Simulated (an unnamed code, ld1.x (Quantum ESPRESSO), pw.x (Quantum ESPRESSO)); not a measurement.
**From atom to crystal: ultrasoft potential for Li (Z = 3)**

```
Element                 : lithium
Generator               : ld1.x (Quantum ESPRESSO) 7.5
Type                    : ultrasoft
Functional              : PBE
Relativity              : scalar-relativistic
Frozen core             : [He]
Valence charge          : 1
Reference configuration : 2s0.5 2p0.5
Partial waves           : 2s (bound): rcut 2.70, rcutus 3.00 bohr; 2s channel at 1.35 Ry: rcut 2.70, rcutus 3.00 bohr; 2p (bound): rcut 3.50, rcutus 4.68 bohr; 2p channel at 0.85 Ry: rcut 3.50, rcutus 4.68 bohr; 3d channel at 0.15 Ry: rcut 3.70, rcutus 4.65 bohr; 3d channel at 2.75 Ry: rcut 3.70, rcutus 4.65 bohr
Local potential         : all-electron potential smoothed inside 2.60 bohr (lloc = -1)
Core correction         : Bessel-smoothed model core inside 2.15 bohr
Augmentation charge     : PSQ, inside the norm-conserving radii
```

Crystal test: fcc Li in pw.x 7.5, no spin, 13³ k-points, Fermi–Dirac smearing 0.01 Ry, cutoffs 40/320 Ry. The reference is all-electron LAPW (unnamed code) with the same functional, mesh and smearing; V0 and B0 come from Birch–Murnaghan fits to the pressures at five volumes. Errors are pseudo minus all-electron; Δ is the rms difference of the E(V) curves that follow from these fits, minima aligned, over ±6 % about the mean V0. Mesh and smearing are coarse, so the numbers serve the comparison and aren't converged zero-temperature values; the lattice is a test structure that the element need not adopt.

```csv
V (Å³/atom),P all-electron (GPa),P pseudo (GPa)
19.331,0.71,11.41
19.839,0.31,9.96
20.348,-0.05,8.67
20.857,-0.37,7.51
21.365,-0.66,6.47
```

All-electron: a0 = 4.329 Å (V0 = 20.28 Å³/atom), B0 = 13.7 GPa.

Pseudopotential: mean pressure error (GPa): +8.81. The pressure does not cross zero within the volumes sampled, so no fit is given. The largest radius (4.68 bohr) exceeds half the bond length (2.90 bohr), so the spheres overlap, which is one possible source of error among others. This is a poor potential for the solid. The atomic tests give no hint of an error of this size, and its cause was not traced.

At the middle volume, how do free energy and pressure move when the wave cutoff is lowered (ecutrho held at 320 Ry)?

```
cutoff (Ry)  shift of F (meV/atom)  shift of P (GPa)
         18                   +0.9             -0.01
         24                   +0.5             -0.01
         32                   +0.2             -0.00
```

The run at the middle volume (84 k-points, 24 iterations) took about 22 s on one core of a shared host (Neoverse-V1, 32 threads, 247 GiB, load 11).
